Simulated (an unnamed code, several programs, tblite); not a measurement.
**YLuN2 (ordering on rocksalt): methods side by side**

An ordered 4-atom cell of YLuN2 on the rocksalt lattice (P4/mmm), relaxed with r2SCAN in the unnamed code, was computed with several methods. The symmetry is P4/mmm (No. 123, tetragonal); a = 3.409 Å, c = 4.819 Å in the conventional setting, 14.00 Å³ an atom. Around Y lie 6 N at 2.41 Å; around N lie 2 Y at 2.41 Å and 4 Lu at 2.41 Å; around Lu lie 6 N at 2.41 Å; around N lie 2 Lu at 2.41 Å and 4 Y at 2.41 Å. These are computed values for a spin-unpolarised cell that may be hypothetical; none is a measurement.

Space group P4/mmm (No. 123). a = 3.409 Å, b = 3.409 Å, c = 4.819 Å, α = 90.00°, β = 90.00°, γ = 90.00°

| atom | site | symmetry | x | y | z |
| --- | --- | --- | --- | --- | --- |
| Y | 1a | 4/mmm | 0.0000 | 0.0000 | 0.0000 |
| N | 1b | 4/mmm | 0.0000 | 0.0000 | 0.5000 |
| Lu | 1d | 4/mmm | 0.5000 | 0.5000 | 0.5000 |
| N | 1c | 4/mmm | 0.5000 | 0.5000 | 0.0000 |

Gaps and times are for a single point on this cell; volume and bulk modulus come from each method's own relaxation or energy curve at fixed shape, which is too stiff where a cell has free coordinates or axes. Times are rough, from shared hosts (Arm Neoverse V1), and each method has its own mesh and cell size. A double dagger marks a value from a curve with shape and coordinates held. GFN1-xTB (tblite) treats a cluster of cells at its zone centre, which samples few k points: where these miss a band edge, the gap comes out too large for that reason alone. Gaps from k meshes are read at a limited set of points (mesh, symmetry points, PBE's band edges), so each method's own least gap may be somewhat smaller. xTB and the PM methods were fitted mostly to molecules, and can miss a solid's gap by electronvolts. d marks a direct gap, i an indirect one (no mark: not told apart), a dash a value that wasn't computed or didn't pass its checks.

```csv
method,kind,gap (eV),own volume (Å³/atom),bulk modulus (GPa),atoms computed,processor time
light PBE (260 eV and a coarse mesh),light plane-wave,0.06 i,–,–,4,1.3 s
PBE,semilocal,0.06 d,14.15,163‡,4,7.8 s
GFN1-xTB (tblite),tight binding,0.01,–,–,72,–
r2SCAN,semilocal,0.43 d,14.00,178‡,4,19 s
```

Against r2SCAN (0.43 eV) and with closed or daggered gaps left aside, the nearest gap at the points sampled is that of PBE (-0.37 eV) and the farthest that of GFN1-xTB (tblite) (-0.42 eV). r2SCAN is only a yardstick of convenience: semilocal gaps usually lie below measured ones, which GLLB-SC and hybrids aim to mend.

Runs without a result: GFN2-xTB (tblite) (single point), GLLB-SC (GPAW) (single point), PBE/single zeta (GPAW) (single point), PM7 (MOPAC) (single point).

The runs are scalar-relativistic, without spin-orbit coupling.
